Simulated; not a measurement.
EuN, one cell by several methods

```
Eu N
1.0
     0.00000    2.52091    2.52091
     2.52091    0.00000    2.52091
     2.52091    2.52091    0.00000
Eu N
1 1
Cartesian
  0.0000 0.0000 0.0000
  2.5209 2.5209 2.7209
```

Atom numbers follow the list: Eu1, N2.

The conventional cell has a = 3.565 Å, b = 3.565 Å, c = 5.042 Å, α = 90.00°, β = 90.00°, γ = 90.00°. Around Eu (atom 1) lie 5 N at 2.32 to 2.53 Å. N (atom 2) has 5 Eu at 2.32 to 2.53 Å as nearest neighbours.

The structure comes from a relaxation in the same program, started in the rocksalt type. Whether it is a known phase or the ground state wasn't checked. The listed cell was then made from it by scaling, straining or moving an atom.

Semilocal functionals without a Hubbard term describe localised f shells poorly; where the shell is localised, the real material differs.

The magnetic state is the one reached from the start moments; no search over orders was made, so it needn't be the ground state.

Spin–orbit coupling is left out, though it moves levels of the heavy atoms by tenths of an eV or more.

Methods: DFT, PBE, PAW with the program's default frozen-core files, scalar-relativistic; DFT, PBE, all-electron PAW with datasets made for the crystal, scalar-relativistic; DFT, PBE, all-electron LAPW, scalar-relativistic.

For PAW: a Γ-centred 11×11×11 k mesh, Fermi–Dirac smearing of 0.05 eV, cutoff 420 eV, spin-polarised from start moments Eu1 7 μB. The crystal-made all-electron datasets (AE datasets) take a cutoff of 340 eV at this cell. LAPW targets a basis error of 1 meV/atom. The runs share mesh, smearing and spin set-up. Plane-wave (PAW) pressures include the program's estimate of the Pulay term.

Stress and pressure are positive in compression.

The change that made this cell: atom 2 (N) moved by (0.0000, 0.0000, 0.2000) Å.

```tsv
quantity	PAW	AE datasets	LAPW
pressure (GPa)	0.95	1.13	1.13
stress xx (GPa)	-0.53	-0.35	-0.35
stress zz (GPa)	3.90	4.08	4.08
force on Eu1, z (eV/Å)	0.482	0.487	0.487
force on N2, z (eV/Å)	-0.482	-0.487	-0.487
moment of the cell (μB)	6.000	6.000	6.000
```

PAW's pressure differs from the LAPW value by -0.18 GPa. Datasets made for the crystal and LAPW share parts of one code, so their agreement isn't an independent check.

Cost: 3 timed runs behind this (inputs of 2 atoms) took 27 s to 3.1 min of wall time each, on one thread (processor not recorded). The program was a development build.
